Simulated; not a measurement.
All numbers below come from DFT PBE, scalar-relativistic, plane waves, PAW. Several structures of Mo₃Os from a search were relaxed, and the powder pattern of one of them was computed from 10° to 70° in 2θ (λ = 1.5406 Å).

Cu Kα1 powder pattern (kinematic, no thermal factors).
| 2θ (°) | relative intensity |
| --- | --- |
| 24.54 | 8 |
| 28.41 | 4 |
| 40.62 | 100 |
| 48.03 | 5 |
| 50.31 | 1 |
| 58.79 | 17 |
| 64.67 | 2 |
| 66.57 | 2 |

Question: Which structure gives it?
A.

```
Mo Os
1.0
     0.00000    3.13865    3.13865
     3.13865    0.00000    3.13865
     3.13865    3.13865    0.00000
Mo Os
3 1
Direct
  0.25000 0.25000 0.25000
  0.75000 0.75000 0.75000
  0.50000 0.50000 0.50000
  0.00000 0.00000 0.00000
```

B.

```
Mo Os
1.0
     2.73356    0.00000    0.00000
     0.00000    2.73356    0.00000
     0.00000    0.00000    8.39445
Mo Os
3 1
Direct
  0.00000 0.00000 0.50000
  0.50000 0.50000 0.22948
  0.50000 0.50000 0.77052
  0.00000 0.00000 0.00000
```

C.

```
Mo Os
1.0
     4.99015    0.00000    0.00000
     0.00000    4.99015    0.00000
     0.00000    0.00000    4.99015
Mo Os
6 2
Direct
  0.25000 0.00000 0.50000
  0.50000 0.75000 0.00000
  0.75000 0.00000 0.50000
  0.50000 0.25000 0.00000
  0.00000 0.50000 0.75000
  0.00000 0.50000 0.25000
  0.00000 0.00000 0.00000
  0.50000 0.50000 0.50000
```

Answer: A. Its strongest line, at 2θ = 40.62°, has d = λ/(2 sin θ) = 2.219 Å and is the (2 2 0) reflection of the conventional Fm-3m cell with a = 6.277 Å. The others have their strongest lines at 39.3° (P4/mmm); 44.4° (Pm-3n). In energy it lies 137 meV/atom above the lowest of those shown.

These are computed cells and needn't be stable.

Timing: 3 of the runs behind this (PBE cell relaxation; inputs of 4 to 8 atoms) took 19 to 51 s of wall time each, on one thread of Intel Xeon Platinum 8259CL (Skylake/Cascade Lake). Launch command: `dft run input.yaml --threads 1 --pin off --max-ram 2560MiB --backend cpu --events-out ev --progress --plain --runs-dir out`. The hosts were shared, and the program was a development build.
